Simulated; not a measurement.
Trial structure of GdSi2O, not yet relaxed:

```xyz
4
Lattice="3.1782 0.0000 0.0000 0.0000 3.1782 0.0000 0.0000 0.0000 6.2428" Properties=species:S:1:pos:R:3 pbc="T T T"
Gd    0.0000    0.0000    3.1214
Si    1.5891    1.5891    1.5493
Si    1.5891    1.5891    4.6935
O     0.0000    0.0000    0.0000
```

Method: DFT PBE, scalar-relativistic, plane waves, PAW. Settings: cutoff 420 eV, Γ-centred mesh 6×6×4 on the computed 4-atom cell, Gaussian smearing of 0.10 eV; collinear spin from starting moments 7.0 0.0 0.0 0.0 μB.

Energies over the elements count from the elements' standard structures at the same level (O₂ as a molecule), with no fitted energy shifts.

Question: What does a single point on this coarse mesh give?

Answer: The pressure is 7.8 GPa (the mean over three directions, positive in compression), the largest force is 3.45 eV/Å, and the energy is +0.39 eV/atom against the elements. The shortest distance is 2.73 Å.

Question: How much does it gain on relaxing, and where does it end?

Answer: Relaxing gains about 0.56 eV/atom (the start's value is from the coarse mesh, so the gain is rough) in 15 ionic steps and ends at −0.17 eV/atom on the finer mesh. The symmetry stays P4/mmm (No. 123). The volume per atom grows by 6.4 %, from 15.8 to 16.8 Å³. The shortest distance goes from 2.73 Å (Si–O) to 2.21 Å (Si–Si). The ratio c/a of the conventional cell changes by a factor of 0.86. Conventional cell: a = 3.417 Å, c = 5.748 Å. Gd is surrounded by 2 O at 2.87 Å, 8 Si at 2.99 Å and 4 Gd at 3.42 Å; around Si lie 1 Si at 2.21 Å, 4 O at 2.66 Å and 4 Gd at 2.99 Å; O has 8 Si at 2.66 Å, 2 Gd at 2.87 Å and 4 O at 3.42 Å.

The last run used collinear spin, a 14×14×8 mesh (in the run's order of axes) for its 4-atom cell and Gaussian smearing of 0.10 eV. The 4f shell of Gd is treated without a Hubbard U, which places its levels poorly. The magnetic state reached may not be the lowest. The relaxation can't lower the symmetry of the start. Symmetry constrained the relaxation, so the result can be a saddle point. Another cell of GdSi2O relaxed alike, in I4/mmm, lies 0.91 eV/atom lower, so this cell isn't the stable form at this level.

Wall-clock times with 4 atoms in the input, where recorded: PBE single point, 21 s; PBE cell relaxation (3 runs), 2.2 to 21 min each. They ran on one thread of AMD EPYC (Zen 3). Launch command: `dft run input.yaml --threads 1 --pin off --max-ram 2560MiB --backend cpu --events-out ev --progress --plain --runs-dir out`. Each time covers all that its run computed. The hosts were shared, and the program was a development build.
